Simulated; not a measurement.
## Cs2Rb: competing structures

These are results of an electronic-structure code, DFT PBE, scalar-relativistic, plane waves, PAW, not measurements. Settings: cutoff 420 eV, Γ-centred meshes spaced at most about 0.3 Å⁻¹, and about 0.25 Å⁻¹ or finer for metals (2π included), Gaussian smearing. No spin polarisation.

The zero of energy is the elements' standard structures at the same level; no fitted shifts are applied.

These are static total energies at zero pressure. The comparison covers the computed candidates alone. The k mesh leaves some 4 meV/atom of noise in the energy of each metallic cell.

Invented guesses were relaxed alike, and ends that match in structure were merged. ΔE counts from the first row. Coordination counts all near atoms (those within 1.25 times the shortest distance at each site; a plus sign parts nearer from farther groups). The ends were matched against large subsets of the Crystallography Open Database and the Materials Project, so a missing match doesn't prove that a structure is unreported.

| # | reached from | type and space group | atoms | Å³/atom | coordination | ΔE (meV/atom) | gap on mesh (eV) | in databases | checks |
| --- | --- | --- | --- | --- | --- | --- | --- | --- | --- |
| 1 | cadmium chloride type (R-3m) | R-3m (No. 166) | 3 | 110.1 | Cs 12, Rb 12 | 0 | 0.00 | no match | - |
| 2 | ordered superstructure of hcp | P-3m1 (No. 164) | 6 | 106.6 | Cs 12, Rb 12 | 1 | 0.00 | no match | no imaginary mode on a 2×2×1 q mesh |
| 3 | cubic Laves (C15) type (Fd-3m) | cubic Laves (C15), Fd-3m (No. 227) | 6 | 112.5 | Cs 6+6, Rb 16 | 45 | 0.00 | no match | - |

The first two are tied within the noise. The first: Space group R-3m (No. 166), trigonal, a = 5.413 Å, c = 39.036 Å. Cs has 3 Rb at 5.26 Å and 9 Cs at 5.41–5.51 Å; Rb has 6 Cs at 5.26 Å and 6 Rb at 5.41 Å. Its energy over the elements is 0.00 eV/atom. The formation energy is too near zero to say whether this cell lies below the elements. An observed structure of this formula, if there is one, may be missing.

```
CELL_PARAMETERS angstrom
2.70653 1.56261 13.01213
-2.70653 1.56261 13.01213
0.00000 -3.12523 13.01213
ATOMIC_POSITIONS crystal
Cs 0.77514 0.77514 0.77514
Cs 0.22486 0.22486 0.22486
Rb 0.00000 0.00000 0.00000
```

The second: Space group P-3m1 (No. 164), trigonal, a = 5.336 Å, c = 25.942 Å. Cs on its first site is surrounded by 3 Rb at 5.24 Å and 9 Cs at 5.34–5.46 Å; Cs on its second site has 12 Cs at 5.34–5.46 Å; Rb is surrounded by 3 Rb at 5.00 Å, 3 Cs at 5.24 Å and 6 Rb at 5.34 Å. Counting all near atoms, the first and the second both have Cs 12, Rb 12. Shaken at random and relaxed again, row 2 came back. Cells without such a test can be saddle points.
